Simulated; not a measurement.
Theory: DFT PBE, scalar-relativistic, plane waves, PAW. All cells share a 420 eV cutoff and Γ-centred k meshes spaced at most about 0.3 Å⁻¹ (about 0.25 or finer for metals, 2π included). No spin polarisation.

These are static total energies at zero pressure.

Compare these two cells of MgTi₂N₂, each relaxed at this level.

A. Space group Immm (No. 71), orthorhombic, a = 3.133 Å, b = 4.126 Å, c = 9.317 Å. Around Mg lie 4 N at 2.23 Å, 2 Ti at 2.93 Å, 8 Ti at 3.12 Å and 2 Mg at 3.13 Å; around Ti lie 4 N at 2.07 Å, 4 Ti at 2.85 Å, 1 Mg at 2.93 Å, 4 Mg at 3.12 Å and 2 Ti at 3.13 Å; around N lie 4 Ti at 2.07 Å and 2 Mg at 2.23 Å.

B. Space group R-3m (No. 166), trigonal, a = 3.454 Å, c = 20.011 Å. Mg has 2 N at 2.22 Å and 6 Ti at 3.07 Å; Ti is surrounded by 4 N at 2.00–2.11 Å, 3 Ti at 2.82 Å and 3 Mg at 3.07 Å; N is surrounded by 4 Ti at 2.00–2.11 Å and 1 Mg at 2.22 Å.

Question: Which would you expect to be lower, and how large is the difference?

Answer: A is lower, by 63 meV/atom. A has space group Immm (No. 71), 12.0 Å³/atom and no gap on its mesh; B has space group R-3m (No. 166), 13.8 Å³/atom and no gap. Counting N atoms around Mg and Ti (those within 1.25 times the shortest such distance or 1.15 times the sum of covalent radii), A has Mg 4, Ti 4 and B has Mg 2, Ti 4. The denser one is the lower, and pressure would at first widen the difference. Both come from invented guesses. The lowest form computed isn't among them: it has space group I4/mmm (No. 139), 11.7 Å³/atom and lies 107 meV/atom below the best shown.

Cells relaxed within their symmetry can be saddle points. Some structure types and database cells were kept out of the candidates from the start, so a known form may be missing.
